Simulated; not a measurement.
An input:

```yaml
crystal:
  lattice:
    - [0.0, 1.4889341664, 1.4889341664]
    - [1.4889341664, 0.0, 1.4889341664]
    - [1.4889341664, 1.4889341664, 0.0]
  atoms:
    - { symbol: Be, position: [0.0, 0.0, 0.0] }
hamiltonian:
  xc: lda
  pseudopotentials:
    kind: paw
    paw:
      Be: "pseudopotentials/Be.paw"
basis:
  ecutwfc: 420
  fft_grid_basis: typed
kpoints:
  mp_grid: { grid: [19, 19, 19], shift: [0, 0, 0] }
magnetization:
  spin_polarized: false
scf:
  occupations: { method: fermi_dirac, width: 0.1 }
  lower_state_search: "off"
output:
  stress: true
  write_density: true
  write_potential: true
  elf: true
  volumetric_format: npy
```

Output

```
Warning: the record states the generating functional pbe (its physics header spells it `PBE`), which answers neither for hamiltonian.xc's functional nor for the lda family's — results may be inconsistent (PPs are generated against a specific XC)
Engine: dft, x86_64-unknown-linux-gnu
Pseudopotentials: kind: paw
Pseudopotential: Be, paw, valence charge 2, recommended cutoff 420 eV (normal) 
Functional definition: SPW92
  exchange = slater_x
  correlation = pw_c
Crystal: 1 atoms, lattice volume = 6.602 Å³
Basis set: ecut = 420 eV, 137 PW (Γ)
Bands: 5, of which v1, the nominal top of the filled ones, is band 1 counted from 1 (0 counted from 0)
Symmetry: 48 space group operations
Space group: Fm-3m (ITA 225), of the structure as read, at distance tolerance 1.9e-5 Å
k-points: 220 of 6859
Non-local potential: Be, projectors of the file, l = 0: 2, l = 1: 2, l = 2: 1
PAW form: soft (Blöchl's): semilocal exchange-correlation on the pseudo side does not see the compensation charge
PAW frozen core: Be, regenerated for the run's functional, and the local potential with it (the file was generated under x = pbe(κ = 0.804, μ = 0.2195149727645171), c = pbe(β = 0.06672455060314922))
PAW one-centre angular grid: Be, 110 points (default); XC on 64 Gauss nodes
Initial density: superposition of atomic densities (neutral atoms: chi_scale 0, normalization atom), corrected by the library's trained network
Initial wavefunctions: pseudopotential atomic-orbital guess
Functional: x = slater, c = lda
SCF iter   1: F=—  HF=-88.107505 eV  |F-HF|=—  |Δ(HF+E_count)|=         —  Δρ=2.82e-3  dr2=2.86e-4  ethr=1.77e-3  ⟨swp⟩=4.3  Hψ=9903  notcnv=0
SCF iter   2: F=—  HF=-88.107291 eV  |F-HF|=—  |Δ(HF+E_count)|=   2.15e-4  Δρ=1.39e-3  dr2=6.79e-5  ethr=1.43e-5  ⟨swp⟩=1.1  Hψ=2882  notcnv=0
SCF iter   3: F=—  HF=-88.107217 eV  |F-HF|=—  |Δ(HF+E_count)|=   7.33e-5  Δρ=1.60e-5  dr2=6.54e-9  ethr=3.39e-6  ⟨swp⟩=1.0  Hψ=1108  notcnv=0
iter 4 did not close the SCF: its close was put off for the readings that it lacked (scf_convergence_deferred on its scf_iter line)
SCF iter   4: F=-88.107217 eV  HF=-88.107217 eV  |F-HF|=4.65e-11  |Δ(HF+E_count)|=   1.59e-8  Δρ=1.80e-6  dr2=5.17e-11  ethr=3.27e-10  ⟨swp⟩=2.0  Hψ=1336  notcnv=0
iter 5 did not close the SCF: its close was put off for the readings that it lacked (scf_convergence_deferred on its scf_iter line)
SCF iter   5: F=-88.107217 eV  HF=-88.107217 eV  |F-HF|=1.42e-13  |Δ(HF+E_count)|=  4.48e-11  Δρ=1.39e-7  dr2=5.71e-13  ethr=2.59e-12  ⟨swp⟩=1.9  Hψ=1319  notcnv=0
SCF iter   6: F=-88.107217 eV  HF=-88.107217 eV  |F-HF|=1.42e-14  |Δ(HF+E_count)|=  1.42e-13  Δρ=2.27e-9  dr2=1.80e-16  ethr=1.00e-12  ⟨swp⟩=2.0  Hψ=2873  notcnv=0
SCF 1 converged in 6 iterations: F = -88.107217 eV  dr2 = 1.80e-16
SCF converged after 6 iterations
Free energy (F): -88.107217 eV
Harris-Foulkes:  -88.107217 eV  (|F-HF|=1.42e-14)
Internal energy: -88.105721 eV  (E = F + TS)
E sigma→0 (E₀):  -88.106469 eV
Entropy (-TS):   -0.001496 eV (-1.496 meV/atom)
Fermi energy:    10.361888 eV
--- Per-component energies (eV) ---
  E_band       = 8.354349
  E_kinetic    = 23.954816
  E_local      = 3.164577  (includes V_loc(G=0)·N_el)
  E_nonlocal   = 5.007036
  E_hartree    = 0.029411
  E_xc         = -20.615262
  E_vxc        = -22.070604  (∫ρ·V_xc dr)
  E_paw        = -55.335883  (= ΣΔE_a)
  E_vpaw       = -1.760298  (= ΣTr[D̂ρ^β])
  E_aug_tail   = -0.000001  (compensation charges beyond the density's cutoff)
  E_ewald      = -44.340704
  E_core_change = 0.030287  (= ΣΔE_core)
  E_smearing   = -0.001496  (= −TS)
  E_closure    = 0.000000  (closes the sum)
  Σ components = -88.107217   (vs F -88.107217, Δ=0.00e0)
--- Stress (GPa, compression-positive) ---
       20.749779      -0.000000       0.000000
       -0.000000      20.749779       0.000000
        0.000000       0.000000      20.749779
  P = ⅓ Tr σ = 20.7498 GPa (207.498 kbar)
--- Band table (eV; the first three rows and the last of 220) ---
  k-point 0: bands = ["-2.4791", "32.2599", "32.2599", "32.2599", "42.8077"]
  k-point 1: bands = ["-2.3839", "31.4168", "32.0753", "32.0753", "41.6010"]
  k-point 2: bands = ["-2.0983", "29.1734", "31.6039", "31.6039", "40.8985"]
  k-point 219: bands = ["10.8847", "11.1338", "14.2441", "23.0233", "38.6694"]
```

Command:

```sh
dft run input.yaml --threads 2 --pin off --max-ram 5120MiB --backend cpu --events-out ev --progress --plain --runs-dir out
```

On 2 threads of Intel(R) Xeon(R) Platinum 8559C (Emerald Rapids) (shared host) this took about 0.57 s of wall time and 0.92 s of CPU time.
